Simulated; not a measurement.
The calculation used an electronic-structure code, DFT PBE, scalar-relativistic, plane waves, PAW, and for the lanthanide a 4f-in-core norm-conserving potential. The screen uses 690 eV, coarse Γ-centred meshes (up to 0.6 Å⁻¹ on the start cell), Gaussian smearing of 0.2 eV, tolerances of 0.08 eV/Å and 0.8 GPa and 16 steps at most, with the symmetry of each start kept. No spin polarisation. Energies are free energies per atom, good to about 0.1 eV/atom between metallic cells, end volumes are rough, and groups of ends are read at 0.1 Å.

The elements of Ho4Ti can share one set of fixed sites in Pm-3m (No. 221) in more than one way. Two unrelaxed cells with guessed sizes:

First order: Ho on 3d and 1b; Ti on 1a.

Space group Pm-3m (No. 221). a = 4.962 Å, b = 4.962 Å, c = 4.962 Å, α = 90.00°, β = 90.00°, γ = 90.00°
| atom | site | symmetry | x | y | z |
| --- | --- | --- | --- | --- | --- |
| Ho | 3d | 4/mm.m | 0.5000 | 0.0000 | 0.0000 |
| Ho | 1b | m-3m | 0.5000 | 0.5000 | 0.5000 |
| Ti | 1a | m-3m | 0.0000 | 0.0000 | 0.0000 |

Second order: Ho on 3d and 1a; Ti on 1b.

Space group Pm-3m (No. 221). a = 5.114 Å, b = 5.114 Å, c = 5.114 Å, α = 90.00°, β = 90.00°, γ = 90.00°
```json
{"atom": "Ho", "site": "3d", "symmetry": "4/mm.m", "x": "0.5000", "y": "0.0000", "z": "0.0000"}
{"atom": "Ho", "site": "1a", "symmetry": "m-3m", "x": "0.0000", "y": "0.0000", "z": "0.0000"}
{"atom": "Ti", "site": "1b", "symmetry": "m-3m", "x": "0.5000", "y": "0.5000", "z": "0.5000"}
```

Task: Which choice of sites is favoured after relaxing, and by what margin per atom?

Result: The first ends lower, by about 0.69 eV/atom. Both keep their space group. The first ends at 31.2 Å³/atom with a = 5.383 Å. Ho on a site of symmetry 4/mmm has 2 Ti at 2.69 Å and 12 Ho at 3.81 Å; Ho on a site of symmetry m-3m is surrounded by 12 Ho at 3.81 Å; Ti has 6 Ho at 2.69 Å. The second ends at 30.9 Å³/atom with a = 5.364 Å. Ho on a site of symmetry 4/mmm has 2 Ho at 2.68 Å, 4 Ti at 3.79 Å and 8 Ho at 3.79 Å; Ho on a site of symmetry m-3m is surrounded by 6 Ho at 2.68 Å; Ti has 12 Ho at 3.79 Å. The lowest end of the whole screen lies 0.15 eV/atom under the better of the two.

Both are trial structures, held by their symmetry.

The lanthanide is trivalent by construction, without f bands, f moments or other valences.

Timing: of two of the runs behind this (PBE cell relaxation; inputs of 5 atoms), the shorter needed 13 s of wall time and the longer 23 s, on one thread of AMD EPYC 7R43 (Zen 3). Launch command: `dft run input.yaml --threads 1 --pin off --max-ram 2816MiB --backend cpu --events-out ev --progress --plain --runs-dir out`. The hosts were shared with other jobs. The program was a development build.
